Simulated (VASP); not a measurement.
**YN in VASP 6.6.1, single-point calculation**

INCAR

```
SIGMA = 0.02
IBRION = -1
LASPH = .TRUE.
LREAL = .FALSE.
NBANDS = 15
GGA = PE
ISIF = 2
NSW = 0
EDIFF = 1E-9
LCHARG = .FALSE.
LWAVE = .FALSE.
ENCUT = 520
PREC = Accurate
NELM = 70
ISMEAR = -1
```

KPOINTS

```
KPOINTS created by Atomic Simulation Environment
0
Gamma
10 10 10
0 0 0
```

POSCAR

```
Y  N
 1.0000000000000000
    -0.0238522044000000    2.4486764196999999    2.4486764196999999
     2.4486764196999999   -0.0238522044000000    2.4486764196999999
     2.4486764196999999    2.4486764196999999   -0.0238522044000000
 Y   N
   1   1
Cartesian
  0.0000000000000000  0.0000000000000000  0.0000000000000000
  2.4367503175000000  2.4367503175000000  2.4367503175000000
```

The recommended PBE PAW datasets give the neutral cell 16 valence electrons.

Command

```
mpirun -np 1 vasp_std
```

OSZICAR

```
N       E                     dE             d eps       ncg     rms          rms(c)
DAV:   1     0.524425183075E+02    0.52443E+02   -0.83181E+03  3480   0.106E+03
DAV:   2    -0.189535542214E+02   -0.71396E+02   -0.65265E+02  4744   0.231E+02
DAV:   3    -0.218760178264E+02   -0.29225E+01   -0.29048E+01  4443   0.397E+01
DAV:   4    -0.219305617419E+02   -0.54544E-01   -0.54526E-01  4133   0.529E+00
DAV:   5    -0.219314479058E+02   -0.88616E-03   -0.88614E-03  4378   0.571E-01    0.298E+01
DAV:   6    -0.185061464076E+02    0.34253E+01   -0.89654E+00  3844   0.244E+01    0.322E+01
DAV:   7    -0.182556910403E+02    0.25046E+00   -0.55877E-01  4420   0.651E+00    0.232E+01
DAV:   8    -0.182545311543E+02    0.11599E-02   -0.27546E-01  5192   0.468E+00    0.100E+01
DAV:   9    -0.182237020549E+02    0.30829E-01   -0.46391E-02  4700   0.220E+00    0.173E+00
DAV:  10    -0.182240957643E+02   -0.39371E-03   -0.48137E-03  3900   0.618E-01    0.425E-01
DAV:  11    -0.182241245049E+02   -0.28741E-04   -0.27635E-04  4574   0.145E-01    0.282E-01
DAV:  12    -0.182241168535E+02    0.76514E-05   -0.21165E-05  4371   0.426E-02    0.689E-02
DAV:  13    -0.182241174362E+02   -0.58263E-06   -0.23758E-06  3725   0.148E-02    0.657E-03
DAV:  14    -0.182241175168E+02   -0.80633E-07   -0.20350E-07  4777   0.374E-03    0.118E-03
DAV:  15    -0.182241174813E+02    0.35537E-07   -0.13393E-08  4224   0.881E-04    0.426E-04
DAV:  16    -0.182241174589E+02    0.22343E-07   -0.14360E-09  3340   0.399E-04    0.233E-04
DAV:  17    -0.182241174586E+02    0.29445E-09   -0.43157E-10  1971   0.227E-04
   1 F= -.18224117E+02 E0= -.18224113E+02  d E =-.911207E-05
```

From OUTCAR

```
k-points           NKPTS =    116   k-points in BZ     NKDIM =    116   number of bands    NBANDS=     15

   NELECT =      16.0000    total number of electrons

   dimension x,y,z NGX =    28 NGY =   28 NGZ =   28
   dimension x,y,z NGXF=    56 NGYF=   56 NGZF=   56

  energy-cutoff  :      520.00
  volume of cell :       29.79
      direct lattice vectors                 reciprocal lattice vectors
    -0.023852204  2.448676420  2.448676420    -0.201232399  0.203211857  0.203211857
     2.448676420 -0.023852204  2.448676420     0.203211857 -0.201232399  0.203211857
     2.448676420  2.448676420 -0.023852204     0.203211857  0.203211857 -0.201232399

 k-points in reciprocal lattice and weights: KPOINTS created by Atomic Simulation Env
   0.00000000  0.00000000  0.00000000       0.001
   0.10000000 -0.00000000 -0.00000000       0.006
   0.20000000 -0.00000000 -0.00000000       0.006
   0.30000000 -0.00000000  0.00000000       0.006
   0.40000000 -0.00000000 -0.00000000       0.006
   0.50000000  0.00000000  0.00000000       0.003
   0.10000000  0.10000000 -0.00000000       0.006
   0.20000000  0.10000000 -0.00000000       0.012
   ...

 E-fermi :   4.1575

 k-point     1 :       0.0000    0.0000    0.0000
  band No.  band energies     occupation
      1     -36.8821      2.00000
      2     -16.5428      2.00000
      3     -16.5428      2.00000
      4     -16.5365      2.00000
      5      -8.8268      2.00000
      6       4.0166      1.99825
      7       4.0166      1.99825
      8       4.0781      1.96297
      9       7.0837      0.00000
     10       7.0837      0.00000
     11       7.2529      0.00000
     12       8.0262      0.00000
     13       9.0792      0.00000
     14       9.0792      0.00000
     15      14.8089      0.00000

 k-point     2 :       0.1000   -0.0000   -0.0000
  band No.  band energies     occupation
      1     -36.8720      2.00000
      2     -16.6553      2.00000
      3     -16.5496      2.00000
      4     -16.5452      2.00000
      5      -8.6626      2.00000
      6       3.3991      2.00000
      7       3.6831      2.00000
      8       3.7488      2.00000
      9       7.1871      0.00000
     10       7.3255      0.00000
     11       7.4841      0.00000
     12       8.5922      0.00000
     13       9.5662      0.00000
     14       9.5673      0.00000
     15      15.4264      0.00000

 k-point     3 :       0.2000   -0.0000   -0.0000
  band No.  band energies     occupation
      1     -36.8454      2.00000
      2     -16.9349      2.00000
      3     -16.5674      2.00000
      4     -16.5662      2.00000
      5      -8.2420      2.00000
      6       2.2117      2.00000
      7       3.0083      2.00000
      8       3.0908      2.00000
      9       7.4288      0.00000
     10       7.9567      0.00000
     11       8.1065      0.00000
     12       9.7940      0.00000
     13      10.7323      0.00000
     14      10.7396      0.00000
     15      16.8842      0.00000

 ...

  Total       -0.2969599     -0.2969599     -0.2969599      0.2182959      0.2182959      0.2182959
  in kB      -15.9692562    -15.9692562    -15.9692562     11.7390371     11.7390371     11.7390371
  external PRESSURE =     -15.9692562 kB  Pullay stress =       0.0000000 kB

 POSITION                                       TOTAL-FORCE (eV/Angst)
 -----------------------------------------------------------------------------------
      0.00000      0.00000      0.00000         0.000000      0.000000     -0.000000
      2.43675      2.43675      2.43675         0.000000      0.000000      0.000000
 -----------------------------------------------------------------------------------
    total drift:                                0.000000      0.000000      0.000000

  FREE ENERGIE OF THE ION-ELECTRON SYSTEM (eV)
  ---------------------------------------------------
  free  energy   TOTEN  =       -18.2241174586 eV

  energy  without entropy=      -18.2241083466  energy(sigma->0) =      -18.22411290
```

It converged. Results: gap between bands v and c on the k mesh 0.18 eV; least direct gap on the k mesh 0.60 eV; pressure -1.6 GPa. Band v is the last that the valence electrons fill when counted band by band, and c is the next.

On sound settings PBE gives a gap of 0.18 eV on its mesh and a pressure of -1.6 GPa for the intended cell.

The run took about 64 s on one core of a shared host (Intel Xeon Platinum 8488C) and held 0.22 GiB at most.
